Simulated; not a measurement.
## Ta₄In: a first pass over candidate cells

Computed with an electronic-structure code, DFT PBE, scalar-relativistic, plane waves, PAW. Each cell gets a short relaxation within its symmetry: 420 eV, a coarse mesh through Γ, smearing of 0.2 eV, at most 16 steps to 0.08 eV/Å and 0.8 GPa. No spin polarisation. Energies are free energies per atom, good to about 0.1 eV/atom between metallic cells, end volumes are rough, and groups of ends are read at 0.1 Å.

The candidates are structure types from databases with the species swapped, cells proposed by chemical analogy and random cells on Wyckoff sites, with guessed sizes.

| # | made from | sites | V start (Å³/atom) |
| --- | --- | --- | --- |
| 1 | random sites (P6/mmm) | Ta 4h; In 1a | 18.7 |
| 2 | random sites (P6/mmm) | Ta 3g, 1a; In 1b | 20.7 |
| 3 | random sites (P4/mmm) | Ta 1c, 2e, 1a; In 1d | 18.9 |
| 4 | Be4B cell (P4/nmm) | Ta 2a, 2c, 4f; In 2c | 20.2 |
| 5 | random sites (F-43m) | Ta 16e; In 4b | 20.4 |
| 6 | random sites (Im-3m) | Ta 8c; In 2a | 21.6 |
| 7 | Co4N cell (Pm-3m) | Ta 3d, 1b; In 1a | 18.1 |
| 8 | proposed by analogy (Fmmm) | Ta 8i, 8i; In 4a | 17.6 |
| 9 | random sites (P6/mmm) | Ta 2e, 2d; In 1a | 22.4 |
| 10 | proposed by analogy (R-3m) | Ta 6c, 6c; In 3a | 17.6 |
| 11 | proposed by analogy (I4/mmm) | Ta 4e, 4e; In 2a | 17.6 |
| 12 | OsCl4 cell (Cmmm) | Ta 4j, 4g; In 2a | 16.8 |
| 13 | random sites (Pm-3m) | Ta 3d, 1a; In 1b | 18.8 |
| 14 | random sites (P6/mmm) | Ta 4h; In 1b | 18.1 |
| 15 | proposed by analogy (Cmme) | Ta 4g, 4g, 4g, 4g; In 4g | 17.6 |
| 16 | random sites (P4/mmm) | Ta 1a, 2e, 1b; In 1c | 19.4 |
| 17 | GeF4 cell (I-43m) | Ta 8c; In 2a | 23.3 |
| 18 | proposed by analogy (I4/m) | Ta 8h; In 2a | 17.6 |

Q: Which candidates end lowest after the short relaxation, and how do the others rank?

A: The lowest end has space group Fmmm (No. 69) and 19.0 Å³/atom; only candidate 8 reaches it. The lowest start before relaxing, candidate 8, is that one. 4 other ends lie within 0.1 eV/atom of it, so the top isn't resolved yet.

| # | E start (eV/atom) | E end (eV/atom) | end group | V end (Å³/atom) | finished | same end as |
| --- | --- | --- | --- | --- | --- | --- |
| 8 | 0.08 | 0.00 | Fmmm | 19.0 | yes | - |
| 11 | 0.10 | 0.00 | I4/mmm | 18.8 | yes | - |
| 18 | 0.14 | 0.03 | I4/m | 19.2 | yes | - |
| 15 | 0.14 | 0.04 | Cmme | 19.3 | yes | - |
| 10 | 0.16 | 0.08 | R-3m | 18.9 | yes | - |
| 4 | 0.74 | 0.52 | P4/nmm | 20.9 | yes | - |
| 12 | 5.59 | 0.71 | Cmmm | 22.7 | yes | - |
| 14 | 3.22 | 0.81 | P6/mmm | 21.6 | yes | - |
| 1 | 4.72 | 0.81 | P6/mmm | 21.9 | yes | 14 |
| 5 | 4.20 | 0.96 | F-43m | 23.9 | yes | - |
| 9 | 2.04 | 1.13 | P6/mmm | 31.4 | yes | - |
| 13 | 1.93 | 1.45 | Pm-3m | 23.5 | yes | - |
| 16 | 1.80 | 1.45 | Pm-3m | 23.5 | yes | 13 |
| 17 | 9.79 | 1.53 | Im-3m | 23.2 | yes | - |
| 6 | 1.58 | 1.53 | Im-3m | 23.2 | yes | 17 |
| 2 | 7.03 | 2.01 | P6/mmm | 27.4 | yes | - |
| 7 | 3.01 | 2.14 | Pm-3m | 23.9 | yes | - |
| 3 | 2.87 | 2.14 | Pm-3m | 23.9 | yes | 7 |

Energies count from the lowest end; groups are read at 0.1 Å. Ends are matched loosely, so a merged end can be a slightly distorted copy, and ends listed apart can be strained forms of one structure.

Spin–orbit coupling, which can matter for Ta, is left out. The runs shown took about 3.6 CPU minutes on AMD EPYC 9R45 96-Core Processor (Zen 5), a shared host. Some structure types and database cells were kept out of the candidates from the start, so a known form may be missing.
